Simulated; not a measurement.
# MnSiO (P6_3mc) at 3 levels of theory

One geometry, relaxed with PBE; plane waves with PAW potentials, scalar-relativistic. Collinear spin, ending at 6.0 μB a primitive cell. +U rows take U_eff Mn 3.90 eV on the d shells. Gaps are the least over mesh and band path; pressure is positive in compression.

```cif
data_structure
_symmetry_space_group_name_H-M 'P 1'
_symmetry_Int_Tables_number 1
_cell_length_a 3.0048
_cell_length_b 3.0048
_cell_length_c 9.0864
_cell_angle_alpha 90.000
_cell_angle_beta 90.000
_cell_angle_gamma 120.000
_cell_volume 71.05
loop_
_atom_site_label
_atom_site_type_symbol
_atom_site_fract_x
_atom_site_fract_y
_atom_site_fract_z
_atom_site_occupancy
Mn1 Mn 0.00000 0.00000 0.98628 1
Mn2 Mn 0.00000 0.00000 0.48628 1
Si1 Si 0.33333 0.66667 0.16237 1
Si2 Si 0.66667 0.33333 0.66237 1
O1 O 0.33333 0.66667 0.34539 1
O2 O 0.66667 0.33333 0.84539 1
```

```csv
level,cutoff (eV),k mesh,gap (eV),pressure (GPa),largest moment (μB)
PBE,420,12×12×4,0,0.0,2.78
```

**Question.** What comes out on the same cell with r2SCAN, PBE+U?

**Answer.**
```
 level  cutoff (eV)   k mesh  gap (eV)  pressure (GPa)  largest moment (μB)
r2SCAN          500  12×12×4         0            -0.5                 3.15
 PBE+U          420  12×12×4         0            15.7                 3.61
```

The state reached may not be the lowest one. Moments started parallel, and an antiferromagnetic order may lie lower.

It was reached by relaxing an invented guess, and it needn't be the stable form of this composition.

Time and hardware: 5 of the runs behind this (inputs of 6 atoms; 1 unconverged or failed) lasted 1.9 to 4.2 min of wall time each (median 2.6 min), on one thread of Intel Xeon at 2.7 GHz. For example: PBE cell relaxation, 1.9 min; PBE+U single point, 2.8 min; r2SCAN single point, 4.2 min. Each time covers all that its run computed. The hosts were shared, so the times are rough. The program was a development build.
